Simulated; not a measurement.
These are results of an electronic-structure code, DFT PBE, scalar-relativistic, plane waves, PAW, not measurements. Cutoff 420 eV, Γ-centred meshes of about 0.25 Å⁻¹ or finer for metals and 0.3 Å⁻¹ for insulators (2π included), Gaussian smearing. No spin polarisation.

These are static total energies at zero pressure.

Compare these two cells of Be2ZnO3, each relaxed at this level.

A.

```
Be Zn O
1.0
    -1.42243    1.42243    6.32714
     1.42243   -1.42243    6.32714
     1.42243    1.42243   -6.32714
Be Zn O
2 1 3
Direct
  0.32212 0.32212 0.00000
  0.67788 0.67788 0.00000
  0.00000 0.00000 0.00000
  0.89311 0.39311 0.50000
  0.60689 0.10689 0.50000
  0.25000 0.75000 0.50000
```

B.

```
Be Zn O
1.0
     2.49219   -4.36623    0.00000
     2.49219    4.36623    0.00000
    -1.51307    0.00000    4.68159
Be Zn O
4 2 6
Cartesian
  0.9539 -0.7317 4.6794
  2.5107 2.1134 0.0031
  1.7105 0.7317 2.3386
  1.7541 -2.1134 2.3439
  0.9735 -3.6066 4.6381
  1.7300 3.6066 2.2973
  1.5966 0.6950 4.0321
  -0.6066 -0.9516 4.2427
  1.9041 -1.9751 4.0569
  2.3531 -0.6950 1.6913
  0.1499 0.9516 1.9019
  2.6607 1.9751 1.7161
```

Task: Which is lower in energy, and by how much?

Result: B is lower, by 22 meV/atom. A has Be and Zn ordered on zinc blende sites, space group I-4m2 (No. 119), 8.5 Å³/atom and a gap of 3.08 eV on its mesh; B has Be and Zn ordered on zinc blende sites, space group Cc (No. 9), 8.5 Å³/atom and a gap of 3.55 eV. Counting O atoms around Be and Zn (those within 1.25 times the shortest such distance or 1.15 times the sum of covalent radii), A and B both have Be 4, Zn 4. Both come from trial cells of a structure search, whose lowest cell (Cmc2_1, 8.4 Å³/atom) lies 43 meV/atom below the lower of the two.

Kohn–Sham gaps at this level usually fall short of measured ones. With atoms moved at random, B came back. A had no clear such test and can be a saddle point. Some structure types and database cells were kept out of the candidates from the start, so a known form may be missing.

Cost: 3 of the runs behind this (PBE cell relaxation; inputs of 6 to 12 atoms) took 61 s to 2.1 min of wall time each, on one thread of Intel Xeon Platinum 8488C (Sapphire Rapids). Launch command: `dft run input.yaml --threads 1 --pin off --max-ram 2560MiB --backend cpu --events-out ev --progress --plain --runs-dir out`. The hosts were shared with other jobs. The program was a development build.
